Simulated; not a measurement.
All numbers below come from an electronic-structure code, DFT PBE, scalar-relativistic, plane waves, PAW. Settings: cutoff 420 eV, Γ-centred meshes spaced at most about 0.3 Å⁻¹, and about 0.25 Å⁻¹ or finer for metals (2π included), Gaussian smearing. No spin polarisation.

Each guess is relaxed in cell and atoms at zero pressure, on a coarse mesh first where it starts far from rest and then on a converged one. The steps can't lower the symmetry of the start, but it can rise. Energies are static (0 K, no zero-point motion).

Two unrelaxed guesses for Hf2ZrS6:

A.

```cif
data_structure
_symmetry_space_group_name_H-M 'Fm-3m'
_symmetry_Int_Tables_number 225
_cell_length_a 9.2663
_cell_length_b 9.2663
_cell_length_c 9.2663
_cell_angle_alpha 90.000
_cell_angle_beta 90.000
_cell_angle_gamma 90.000
_cell_volume 795.65
loop_
_atom_site_label
_atom_site_type_symbol
_atom_site_symmetry_multiplicity
_atom_site_Wyckoff_symbol
_atom_site_fract_x
_atom_site_fract_y
_atom_site_fract_z
_atom_site_occupancy
Zr1 Zr 4 a 0.00000 0.00000 0.00000 1
Hf1 Hf 8 c 0.25000 0.25000 0.75000 1
S1 S 24 e 0.76192 0.00000 0.00000 1
```

B.

```cif
data_structure
_symmetry_space_group_name_H-M 'R-3:H'
_symmetry_Int_Tables_number 148
_cell_length_a 6.2618
_cell_length_b 6.2618
_cell_length_c 17.4787
_cell_angle_alpha 90.000
_cell_angle_beta 90.000
_cell_angle_gamma 120.000
_cell_volume 593.53
loop_
_atom_site_label
_atom_site_type_symbol
_atom_site_symmetry_multiplicity
_atom_site_Wyckoff_symbol
_atom_site_fract_x
_atom_site_fract_y
_atom_site_fract_z
_atom_site_occupancy
Zr1 Zr 3 b 0.33333 0.66667 0.16667 1
Hf1 Hf 6 c 0.00000 0.00000 0.16667 1
S1 S 18 f 0.00000 0.66666 0.24973 1
```

Question: Do they relax into the same structure? If not, which is lower?

Answer: No. B ends lower, by 1.35 eV/atom. A: Fm-3m at 22.1 Å³/atom → Fm-3m at 19.6 Å³/atom; B: R-3 at 22.0 Å³/atom → R-3 at 26.4 Å³/atom. Counting S atoms around Hf and Zr (those within 1.25 times the shortest such distance or 1.15 times the sum of covalent radii, 1.27 where that leaves under three), the end of A has Hf 12, Zr 6 and the end of B has Hf 6, Zr 6. End of A. Conventional cell: a = 8.907 Å. Zr is surrounded by 6 S at 2.43 Å; around Hf lie 12 S at 3.16 Å; S has 1 Zr at 2.43 Å, 4 S at 2.87 Å and 4 Hf at 3.16 Å. End of B. Conventional cell: a = 6.344 Å, c = 20.474 Å. Zr has 6 S at 2.57 Å and 6 Hf at 3.66 Å; Hf is surrounded by 6 S at 2.56 Å, 3 Zr at 3.66 Å and 3 Hf at 3.66 Å; S is surrounded by 2 Hf at 2.56 Å and 1 Zr at 2.57 Å.

Cells without such a test can be saddle points. Shaken at random and relaxed again, the end of B came back. No dispersion correction is applied, so the spacing and binding between layers, chains or molecules are poorly described (R-3), and this can change margins and order among such cells. Spin–orbit coupling, which can matter for Hf, is left out.
